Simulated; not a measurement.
**Two states of TlCrS₂**

```
CELL_PARAMETERS angstrom
0.00000 6.39349 0.00000
3.69129 0.00000 0.00000
0.00000 -2.13116 7.20548
ATOMIC_POSITIONS crystal
Tl 0.15600 0.00000 0.46800
Tl 0.65600 0.50000 0.46800
Cr 0.00000 0.00000 0.00000
Cr 0.50000 0.50000 0.00000
S 0.27130 0.00000 0.81390
S 0.77130 0.50000 0.81390
S 0.23410 0.50000 0.20230
S 0.73410 0.00000 0.20230
```

Method: r2SCAN, with U_eff = 2.99 eV on Cr d (all-electron-ortho-atomic projectors); PAW, plane waves to 500 eV, 3×5×3 Γ-centred mesh, fermi-dirac occupations (width 0.1 eV), atoms fixed.

State A: Cr3 up, Cr4 down (collinear spin). State B: Cr3 up, Cr4 up (collinear spin).

**Question.** Compare the two self-consistent states.

**Answer.** State B is lower by 12.5 meV an atom at zero smearing.

```tsv
state	free energy (meV/atom)	largest moment in a small sphere (μB)	net moment (μB/cell)	gap on mesh (eV)	pressure (GPa)	largest force (eV/Å)
A	12.6	3.36	0.00	0.09 (under the smearing)	4.2	2.65
B	0.0	3.37	6.17	metal	4.2	2.93
```

Origin: a known structure type with other elements, at an estimated volume, so it need not be a known compound. Caveats: another magnetic order, which this cell may not hold, can open a gap; the k mesh is coarse if the cell is a metal; atoms or cell far from equilibrium.

Run times: of two timed runs behind this (inputs of 8 atoms), the shorter took 1.9 min of wall time and the longer 2.3 min, on one thread (processor not recorded). The program was a development build.
